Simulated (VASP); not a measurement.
A run of VASP 6.6.1 is set up as follows.

File INCAR:

```
SYSTEM = TiAs
ALGO = Normal
EDIFF = 1E-7
ENCUT = 520
GGA = PE
ISIF = 2
ISMEAR = -1
LASPH = .TRUE.
LCHARG = .FALSE.
LREAL = .FALSE.
LWAVE = .FALSE.
NBANDS = 16
NELM = 60
PREC = Accurate
SIGMA = 0.05
```

File KPOINTS:

```
k-points
0
G
  8 8 9
  0 0 0
```

Contents of POSCAR:

```
TiAs
1.0
    3.5863300000      0.0000000000      0.0000000000
    0.0000000000      3.5863300000      0.0000000000
    0.0000000000      0.0000000000      2.8093200000
Ti As
1 1
Direct
    0.0000000000      0.0000000000      0.0000000000
    0.5000000000      0.5000000000      0.0000000000
```

Potentials or basis: VASP PAW PBE potentials, release 64 (Ti_sv, As).

Launch:

```bash
$ cat potpaw_PBE.64/Ti_sv/POTCAR potpaw_PBE.64/As/POTCAR > POTCAR
$ mpirun -np 1 vasp_std > vasp.out
```

Question: Predict the band gap on the k mesh.

Answer: None (metal or under the smearing width).

Question: Estimate the pressure.

Answer: 5.1 GPa.

Stress tensor (GPa, compression positive):
```
4.37 0.00 0.00
0.00 4.37 0.00
0.00 0.00 6.62
```

The PBE single point behind this (2 atoms in its input) needed 26 s on one MPI rank of Intel Xeon Platinum 8488C (Sapphire Rapids). The host was shared, so the time is rough.
